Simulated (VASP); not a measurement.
# Ag: band structure

Ag, Fm-3m (no. 225), 1 atom in the cell. AM05; PAW potentials Ag (PBE set).

What the run is for: bands; Route: KPOINTS_OPT.

## Input

INCAR:
```
SYSTEM = Ag
ALGO = Normal ; EDIFF = 1E-7
ENCUT = 500 ; GGA = AM
GGA_COMPAT = .FALSE. ; ISMEAR = 2
LASPH = .TRUE. ; LCHARG = .FALSE.
LMAXMIX = 6 ; LREAL = .FALSE.
LWAVE = .FALSE. ; NBANDS = 30
NELM = 120 ; PREC = Accurate
SIGMA = 0.05
```

KPOINTS:
```
Automatic mesh
0
Gamma
  18 18 18
  0 0 0
```

KPOINTS_OPT:
```
path GXWKGLUWLK,UX
12
line-mode
reciprocal
 0.0000000000  0.0000000000  0.0000000000  G
 0.5000000000  0.0000000000  0.5000000000  X

 0.5000000000  0.0000000000  0.5000000000  X
 0.5000000000  0.2500000000  0.7500000000  W

 0.5000000000  0.2500000000  0.7500000000  W
 0.3750000000  0.3750000000  0.7500000000  K

 0.3750000000  0.3750000000  0.7500000000  K
 0.0000000000  0.0000000000  0.0000000000  G

 0.0000000000  0.0000000000  0.0000000000  G
 0.5000000000  0.5000000000  0.5000000000  L

 0.5000000000  0.5000000000  0.5000000000  L
 0.6250000000  0.2500000000  0.6250000000  U

 0.6250000000  0.2500000000  0.6250000000  U
 0.5000000000  0.2500000000  0.7500000000  W

 0.5000000000  0.2500000000  0.7500000000  W
 0.5000000000  0.5000000000  0.5000000000  L

 0.5000000000  0.5000000000  0.5000000000  L
 0.3750000000  0.3750000000  0.7500000000  K

 0.6250000000  0.2500000000  0.6250000000  U
 0.5000000000  0.0000000000  0.5000000000  X
```

POSCAR:
```
Ag
1.0
    0.0000000000      2.0427500000      2.0427500000
    2.0427500000      0.0000000000      2.0427500000
    2.0427500000      2.0427500000      0.0000000000
Ag
1
Direct
    0.0000000000      0.0000000000      0.0000000000
```

Commands:
```
cat potpaw_PBE.64/Ag/POTCAR > POTCAR
mpirun -np 1 vasp_std > vasp.out
```

## Result

- Smallest gap over path and mesh (eV): 0.000
- Fermi level (eV): 8.175

VASP 6.6.1 took 142 s on 1 core (AMD EPYC 7R43 (Zen 3)), a shared host.
